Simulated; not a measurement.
A relaxed cell of CaYAlC6N6 is given with its symmetry left out. The cell was found from a structure generator's guess, not taken from experiment.

These are results of DFT PBE, scalar-relativistic, plane waves, PAW, not measurements. Cutoff 420 eV, Γ-centred mesh, Gaussian smearing, no spin polarisation.

```
Ca Y Al C N
1.0
     0.00000    5.63328    5.63328
     5.63328    0.00000    5.63328
     5.63328    5.63328    0.00000
Ca Y Al C N
1 1 1 6 6
Direct
  0.75000 0.75000 0.75000
  0.00000 0.00000 0.00000
  0.50000 0.50000 0.50000
  0.77776 0.22224 0.22224
  0.77776 0.77776 0.22224
  0.22224 0.77776 0.22224
  0.22224 0.77776 0.77776
  0.22224 0.22224 0.77776
  0.77776 0.22224 0.77776
  0.67375 0.32625 0.32625
  0.67375 0.67375 0.32625
  0.32625 0.67375 0.32625
  0.32625 0.67375 0.67375
  0.32625 0.32625 0.67375
  0.67375 0.32625 0.67375
```

Energies over the elements count from the elements' standard structures at the same level (N₂ as a molecule), with no fitted energy shifts.

Question: Find its symmetry and describe it.

Answer: F-43m (No. 216). Conventional cell: a = 11.267 Å. Around Ca lie 12 C at 4.00 Å and 12 N at 4.07 Å (long against covalent radii, as for large ions); around Y lie 6 C at 2.50 Å; Al is surrounded by 6 N at 1.96 Å; C is surrounded by 1 N at 1.17 Å, 1 Y at 2.50 Å, 1 Al at 3.13 Å, 4 C at 3.54 Å, 4 N at 3.69 Å and 2 Ca at 4.00 Å; N is surrounded by 1 C at 1.17 Å, 1 Al at 1.96 Å, 4 N at 2.77 Å, 1 Y at 3.68 Å, 4 C at 3.69 Å, 1 N at 3.92 Å and 2 Ca at 4.07 Å.

Question: How far does it lie from the elements in energy?

Answer: +0.05 eV/atom. The separate elements lie lower, so it is unstable against them.

Question: Is it a metal?

Answer: It can't be told: by band count a gap of 0.04 eV opens on the 6×6×6 mesh, less than the smearing, so the run treats the cell as a metal.

Question: From what recipe could a structure generator have reached it?

Answer: One such recipe: cyanide-bridged rock-salt net of two metals, 1 guest cations a cell (F-43m, No. 216). Other recipes can lead to the same cell.

The last run used a 6×6×6 mesh for its 15-atom cell and Gaussian smearing of 0.10 eV. The reference form of C is held partly by dispersion forces, which this level lacks. Symmetry constrained the relaxation, so the result can be a saddle point.

Wall times with 15 atoms in the input, where recorded: PBE single point (3 runs), 20 s to 1.9 min each; PBE cell relaxation (2 runs), 3.6 to 4 min each. They ran on one thread of Intel Xeon at 2.5 GHz (Skylake/Cascade Lake). Launch command: `dft run input.yaml --threads 1 --pin off --max-ram 2560MiB --backend cpu --events-out ev --progress --plain --runs-dir out`. This isn't a like-for-like benchmark. The hosts were shared with other jobs. The program was a development build.
